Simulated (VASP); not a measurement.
# BaS: hybrid whose share of exact exchange follows its own dielectric constant

BaS, Fm-3m (no. 225), 2 atoms in the cell. PBE-EpsX, share of exact exchange made self-consistent with the dielectric constant; PAW potentials Ba_sv, S (PBE set).

Cycles of the dielectric constant: 3.

## Input

INCAR.step1:
```
SYSTEM = BaS
PREC     = Accurate       ! precision mode
ENCUT    = 450            ! plane-wave cutoff, eV
EDIFF    = 1E-8           ! SCF threshold, eV
ISMEAR   = 0              ! smearing method
SIGMA    = 0.02           ! smearing width, eV
LREAL    = .FALSE.        ! projectors in reciprocal space
LASPH    = .TRUE.         ! aspherical terms in the spheres
GGA_COMPAT= .FALSE.      
ALGO     = Normal         ! electronic algorithm
NELM     = 150            ! most SCF steps
ISIF     = 2              ! what is computed and relaxed
LWAVE    = .TRUE.         ! write WAVECAR
LCHARG   = .FALSE.        ! write CHGCAR
GGA      = PE             ! functional
LCALCEPS = .TRUE.       
KPAR     = 4             
```

INCAR.step2, as INCAR.step1 but for:
```
- EDIFF = 1E-8
+ EDIFF = 1E-7
+ LHFCALC = .TRUE.
+ AEXX = 0.2084
+ PRECFOCK = Fast
+ NKRED = 2
+ ISTART = 1
+ HFRCUT = -1
```

INCAR.step3, as INCAR.step2 but for:
```
- AEXX = 0.2084
+ AEXX = 0.2274
```

INCAR.step4 changes the same tag again: AEXX = 0.2293.

INCAR.step5, as INCAR.step4 but for:
```
- EDIFF = 1E-7
- LWAVE = .TRUE.
- AEXX = 0.2293
- NKRED = 2
- LCALCEPS = .TRUE.
+ EDIFF = 1E-6
+ LWAVE = .FALSE.
+ AEXX = 0.2301
```

KPOINTS:
```
k-points
0
Gamma
  4 4 4
```

KPOINTS_OPT:
```
path GXWKGLUWLK,UX
5
line-mode
reciprocal
 0.0000000000  0.0000000000  0.0000000000  G
 0.5000000000  0.0000000000  0.5000000000  X

 0.5000000000  0.0000000000  0.5000000000  X
 0.5000000000  0.2500000000  0.7500000000  W

 0.5000000000  0.2500000000  0.7500000000  W
 0.3750000000  0.3750000000  0.7500000000  K

 0.3750000000  0.3750000000  0.7500000000  K
 0.0000000000  0.0000000000  0.0000000000  G

 0.0000000000  0.0000000000  0.0000000000  G
 0.5000000000  0.5000000000  0.5000000000  L

 0.5000000000  0.5000000000  0.5000000000  L
 0.6250000000  0.2500000000  0.6250000000  U

 0.6250000000  0.2500000000  0.6250000000  U
 0.5000000000  0.2500000000  0.7500000000  W

 0.5000000000  0.2500000000  0.7500000000  W
 0.5000000000  0.5000000000  0.5000000000  L

 0.5000000000  0.5000000000  0.5000000000  L
 0.3750000000  0.3750000000  0.7500000000  K

 0.6250000000  0.2500000000  0.6250000000  U
 0.5000000000  0.0000000000  0.5000000000  X
```

POSCAR:
```
BaS
1.0
    0.0000000000      3.1937500000      3.1937500000
    3.1937500000      0.0000000000      3.1937500000
    3.1937500000      3.1937500000      0.0000000000
Ba S
1 1
Direct
    0.0000000000      0.0000000000      0.0000000000
    0.5000000000      0.5000000000      0.5000000000
```

Commands (each step's output is kept before the next begins):
```
cat potpaw_PBE.64/Ba_sv/POTCAR potpaw_PBE.64/S/POTCAR > POTCAR
cp INCAR.step1 INCAR
mpirun -np 4 vasp_std > vasp.out
cp INCAR.step2 INCAR
mpirun -np 4 vasp_std > vasp.out
cp INCAR.step3 INCAR
mpirun -np 4 vasp_std > vasp.out
cp INCAR.step4 INCAR
mpirun -np 4 vasp_std > vasp.out
cp INCAR.step5 INCAR
mpirun -np 4 vasp_std > vasp.out
```

## Result

- Gap, path and mesh (eV): 3.58
- Direct gap, path and mesh (eV): 3.75
- Share of exact exchange (from 1/ε∞): 0.230

Cycles:

| Step | Dielectric constant | Exact exchange | Gap on the mesh (eV) |
|---|---|---|---|
| 0 | 4.80 | - | 2.10 |
| 1 | 4.40 | 0.208 | 3.54 |
| 2 | 4.36 | 0.227 | 3.68 |
| 3 | 4.35 | 0.229 | 3.69 |

Limits: Unscreened exchange converges slowly with the k mesh, and this mesh is modest; the dielectric constant comes from finite fields on this mesh and isn't converged with it; the cycles sample the exchange on half the mesh in each direction and the last run on all of it, so only the last gap is the result.

VASP 6.6.1 took 668 s on 4 cores (Intel Xeon Platinum 8259CL @ 2.50GHz (Skylake/Cascade Lake)), a shared host.
